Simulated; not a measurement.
Method: DFT PBE, scalar-relativistic, plane waves, PAW. All cells share a 420 eV cutoff and Γ-centred k meshes spaced at most about 0.3 Å⁻¹ (about 0.25 or finer for metals, 2π included). No spin polarisation in the final relaxations.

Temperature and zero-point effects are left out. All come from trial cells, and lower structures may exist.

Problem. These unrelaxed guesses for CrSi₄Mo are each relaxed within their symmetry. Order them by the energy at which they end, lowest first.
A.

```
Cr Si Mo
1.0
     3.33217    0.00000    0.00000
     0.00000    3.33217    0.00000
     0.00000    0.00000    8.14578
Cr Si Mo
1 4 1
Direct
  0.50000 0.50000 0.50000
  0.00000 0.00000 0.66261
  0.50000 0.50000 0.16261
  0.00000 0.00000 0.33739
  0.50000 0.50000 0.83739
  0.00000 0.00000 0.00000
```

B.

```
Cr Si Mo
1.0
     2.35237   -4.08618    0.00000
     2.35237    4.08618    0.00000
     0.00000    0.00000    4.70473
Cr Si Mo
1 4 1
Cartesian
  0.0000 0.0000 0.0000
  2.3524 1.3648 0.0000
  2.3524 -2.7214 2.3524
  2.3524 -1.3648 0.0000
  2.3524 2.7214 2.3524
  2.3524 0.0000 2.3524
```

Solution. A (ends in P4/mmm, 0 meV/atom), B (ends in Cmmm, 13 meV/atom).

For metals, differences of a few meV/atom aren't resolved. Trial moments died out on the coarse mesh in P4/mmm and Cmmm; another magnetic start might hold. Cells relaxed within their symmetry can be saddle points. Some structure types and database cells were kept out of the candidates from the start, so a known form may be missing.

Wall time of the runs with 6 atoms in the input, where recorded: PBE single point (2 runs), 17 to 18 s each; PBE cell relaxation (2 runs), 60 to 76 s each. They ran on one thread of Intel Xeon at 2.7 GHz. Launch command: `dft run input.yaml --threads 1 --pin off --max-ram 2560MiB --backend cpu --events-out ev --progress --plain --runs-dir out`. This isn't a like-for-like benchmark. The hosts were shared, and the program was a development build.
